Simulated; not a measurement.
## HgPbO₂: clamped-ion elastic tensor

All numbers below come from an electronic-structure code, DFT PBE, scalar-relativistic, plane waves, PAW. Plane waves to 420 eV; Γ-centred k mesh 9×9×9; fixed occupations. No spin polarisation.

The cell, relaxed at this level:
```yaml
crystal:
  lattice:
    - [1.96033, 1.13179, 6.50075]
    - [-1.96033, 1.13179, 6.50075]
    - [0.00000, -2.26359, 6.50075]
  atoms:
    - { symbol: Hg, position: [0.00000, 0.00000, 0.00000] }
    - { symbol: Pb, position: [0.50000, 0.50000, 0.50000] }
    - { symbol: O, position: [0.10184, 0.10184, 0.10184] }
    - { symbol: O, position: [0.89816, 0.89816, 0.89816] }
```

This structure is a trial: an element of a database structure was replaced and the cell relaxed, so another structure or a mixture of phases may lie lower. Spin–orbit coupling is left out, which can shift energies with elements as heavy as these.

(1) Give the clamped-ion elastic constants (GPa, Voigt order xx yy zz yz xz xy, on the axes of the cell above).

(2) And the moduli of a polycrystal (Hill averages)?

Results:

(1)
```
 69.0  30.6  31.1  -9.2   0.0   0.0
 30.6  69.0  31.1   9.2   0.0   0.0
 31.1  31.1 307.3   0.0   0.0   0.0
 -9.2   9.2   0.0  19.7   0.0   0.0
  0.0   0.0   0.0   0.0  19.7  -9.2
  0.0   0.0   0.0   0.0  -9.2  19.2
```

(2) B = 59 GPa, G = 27 GPa, E = 69 GPa, ν = 0.31.

Cost: the PBE elastic-constant run behind this (4 atoms in its input) took 1.8 min (wall time) on one thread (processor not recorded). The program was a development build.
